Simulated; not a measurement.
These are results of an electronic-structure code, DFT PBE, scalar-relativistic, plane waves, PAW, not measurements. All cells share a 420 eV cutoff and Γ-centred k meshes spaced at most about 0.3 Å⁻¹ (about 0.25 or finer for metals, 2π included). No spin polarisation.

Temperature and zero-point effects are left out.

Compare these two cells of LiHf4Br2, each relaxed at this level.

A.

```
Li Hf Br
1.0
     3.95653    0.00000    0.00000
     0.00000    3.95653    0.00000
     0.00000    0.00000   11.86541
Li Hf Br
1 4 2
Direct
  0.50000 0.50000 0.00000
  0.50000 0.00000 0.69032
  0.00000 0.50000 0.30967
  0.50000 0.50000 0.50000
  0.00000 0.00000 0.50000
  0.50000 0.00000 0.13831
  0.00000 0.50000 0.86169
```

B.

```
Li Hf Br
1.0
     7.84134    0.00000    0.00000
     0.00000    3.27616    0.00000
    -3.85597    0.00000    7.04566
Li Hf Br
1 4 2
Direct
  0.00000 0.00000 0.00000
  0.44866 0.00000 0.17758
  0.24060 0.50000 0.83232
  0.55134 0.00000 0.82242
  0.75940 0.50000 0.16768
  0.00000 0.00000 0.50000
  0.50000 0.50000 0.50000
```

Question: Which is lower in energy, and by how much?

Answer: B is lower, by 98 meV/atom. A has space group P-4m2 (No. 115), 26.5 Å³/atom and no gap on its mesh; B has space group P2/m (No. 10), 25.9 Å³/atom and no gap. Counting Hf or Li atoms around Br (for each partner element, those within 1.25 times its shortest distance or 1.15 times the sum of covalent radii, where it is the nearest in units of that sum or under 1.3; a plus sign parts groups by distance over the sum of covalent radii), A has Br 2+4 and B has Br 4. Both come from invented guesses.

These runs have no spin–orbit coupling, which can matter for Hf. In P-4m2, P2/m an odd number of electrons in the primitive cell allows no gap without spin; a larger cell or a magnetic state could open one. A magnetic state wasn't ruled out in cells without spin, among them P-4m2, P2/m. Cells relaxed within their symmetry can be saddle points.
